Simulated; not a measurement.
Theory: DFT PBE, scalar-relativistic, plane waves, PAW. All cells share a 420 eV cutoff and Γ-centred k meshes spaced about 0.3 Å⁻¹ or finer (0.25 for metals, 2π included). No spin polarisation in the final relaxations.

These are static total energies at zero pressure. All come from trial cells, and lower structures may exist.

Task: Order these relaxed structures of YLu₂O₄ by energy, lowest first, with the energy over the lowest of them.
A.

```
CELL_PARAMETERS angstrom
3.69981 0.00000 0.00000
-1.84991 3.20413 0.00000
0.00000 0.00000 10.15872
ATOMIC_POSITIONS crystal
Y 0.00000 0.00000 0.00000
Lu 0.66667 0.33333 0.69797
Lu 0.33333 0.66667 0.30203
O 0.66667 0.33333 0.90637
O 0.33333 0.66667 0.09363
O 0.00000 0.00000 0.28750
O 0.00000 0.00000 0.71250
```

B.

```
CELL_PARAMETERS angstrom
3.94087 0.00000 0.00000
0.00000 3.94087 0.00000
0.00000 0.00000 8.48052
ATOMIC_POSITIONS crystal
Y 0.00000 0.00000 0.50000
Lu 0.50000 0.50000 0.76032
Lu 0.50000 0.50000 0.23968
O 0.50000 0.00000 0.66324
O 0.00000 0.50000 0.33676
O 0.00000 0.50000 0.66324
O 0.50000 0.00000 0.33676
```

C.

```
CELL_PARAMETERS angstrom
0.00000 4.74266 4.74266
4.74266 0.00000 4.74266
4.74266 4.74266 0.00000
ATOMIC_POSITIONS crystal
Y 0.50000 0.50000 0.50000
Y 0.75000 0.75000 0.75000
Lu 0.62500 0.12500 0.12500
Lu 0.12500 0.12500 0.12500
Lu 0.12500 0.12500 0.62500
Lu 0.12500 0.62500 0.12500
O 0.36452 0.90643 0.36452
O 0.90643 0.36452 0.36452
O 0.36452 0.36452 0.90643
O 0.36452 0.36452 0.36452
O 0.88548 0.34357 0.88548
O 0.88548 0.88548 0.88548
O 0.34357 0.88548 0.88548
O 0.88548 0.88548 0.34357
```

D.

```
CELL_PARAMETERS angstrom
1.87204 1.08082 8.81803
-1.87204 1.08082 8.81803
0.00000 -2.16164 8.81803
ATOMIC_POSITIONS crystal
Y 0.00000 0.00000 0.00000
Lu 0.78463 0.78463 0.78463
Lu 0.21537 0.21537 0.21537
O 0.12206 0.12206 0.12206
O 0.70327 0.70327 0.70327
O 0.87794 0.87794 0.87794
O 0.29673 0.29673 0.29673
```

Result: D (0 meV/atom), A (31 meV/atom), C (42 meV/atom), B (82 meV/atom). Forms: D R-3m; A P-3m1; C spinel type, Fd-3m; B P4/mmm. Counting O atoms around Lu and Y (those within 1.25 times the shortest such distance or 1.15 times the sum of covalent radii, 1.27 where that leaves under three; a plus sign parts nearer from farther groups): D has Y 6, Lu 4+1; A has Y 6+2, Lu 4; C has Y 4, Lu 6; B has Y 8, Lu 4.

For metals, differences of a few meV/atom aren't resolved. In R-3m, P-3m1, P4/mmm an odd number of electrons in the primitive cell allows no gap without spin; a larger cell or a magnetic state could open one. Cells relaxed within their symmetry can be saddle points. Some candidate types were left out of the draw beforehand, so a known form may be missing.

Run times: 8 of the runs behind this (inputs of 7 to 14 atoms; 1 unconverged or failed) lasted 44 s to 5.6 min of wall time each (median 1.8 min), on 1 to 4 threads of Arm Neoverse V2. Launch command of the longest: `dft run input.yaml --threads 1 --pin off --max-ram 2560MiB --backend cpu --events-out ev --progress --plain --runs-dir out`. The hosts were shared with other jobs. The program was a development build.
